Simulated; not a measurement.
The calculation used DFT PBE, scalar-relativistic, plane waves, PAW. Settings: cutoff 420 eV, Γ-centred meshes spaced at most about 0.3 Å⁻¹, and about 0.25 Å⁻¹ or finer for metals (2π included), Gaussian smearing. No spin polarisation.

Each guess is relaxed in cell and atoms at zero pressure, on a coarse mesh first where it starts far from rest and then on a converged one. The steps can't lower the symmetry of the start, but it can rise. Energies are static (0 K, no zero-point motion).

Two unrelaxed guesses for Hf2WS2:

A.

```yaml
crystal:
  lattice:
    - [4.22986, 0.00000, 0.00000]
    - [0.00000, 4.22986, 0.00000]
    - [0.00000, 0.00000, 5.60444]
  atoms:
    - { symbol: Hf, position: [0.00000, 0.50000, 0.00000] }
    - { symbol: Hf, position: [0.50000, 0.00000, 0.00000] }
    - { symbol: W, position: [0.00000, 0.00000, 0.00000] }
    - { symbol: S, position: [0.50000, 0.50000, 0.50000] }
    - { symbol: S, position: [0.00000, 0.00000, 0.50000] }
```

B.

```yaml
crystal:
  lattice:
    - [4.24091, 0.00000, 0.00000]
    - [0.00000, 4.24091, 0.00000]
    - [0.00000, 0.00000, 6.04391]
  atoms:
    - { symbol: Hf, position: [0.50000, 0.50000, 0.50000] }
    - { symbol: Hf, position: [0.00000, 0.00000, 0.50000] }
    - { symbol: W, position: [0.50000, 0.50000, 0.00000] }
    - { symbol: S, position: [0.00000, 0.50000, 0.81273] }
    - { symbol: S, position: [0.50000, 0.00000, 0.18727] }
```

Task: Do they relax into the same structure? If not, which is lower?

Result: No. B ends lower, by 0.59 eV/atom. A: P4/mmm at 20.1 Å³/atom → P4/mmm at 23.6 Å³/atom; B: P-4m2 at 21.7 Å³/atom → P-4m2 at 19.8 Å³/atom. Counting S atoms around Hf and W (those within 1.25 times the shortest such distance or 1.15 times the sum of covalent radii; the shortest distance is added where it is long for a bond), the end of A has Hf 8 from 3.4 Å, W 2 and the end of B has Hf 4, W 4. End of A. Conventional cell: a = 5.172 Å, c = 4.403 Å. Around Hf lie 2 W at 2.59 Å and 8 S at 3.40 Å; W has 2 S at 2.20 Å and 4 Hf at 2.59 Å; around S on its first site lie 8 Hf at 3.40 Å and 4 S at 3.66 Å; 1 more site not described. End of B. Conventional cell: a = 4.145 Å, c = 5.769 Å. Hf on its first site has 4 S at 2.71 Å, 2 W at 2.88 Å and 4 Hf at 2.93 Å; around W lie 4 S at 2.36 Å and 2 Hf at 2.88 Å; around S lie 2 W at 2.36 Å and 4 Hf at 2.71 Å; 1 more site not described.

Ends held by symmetry can be saddle points. Neither end is the lowest form computed: that has space group I4/mmm (No. 139) and lies 0.88 eV/atom below the better end. These runs have no spin–orbit coupling, which can matter for Hf and W.

Some types were kept out of the candidates beforehand, so the set may lack a known form.
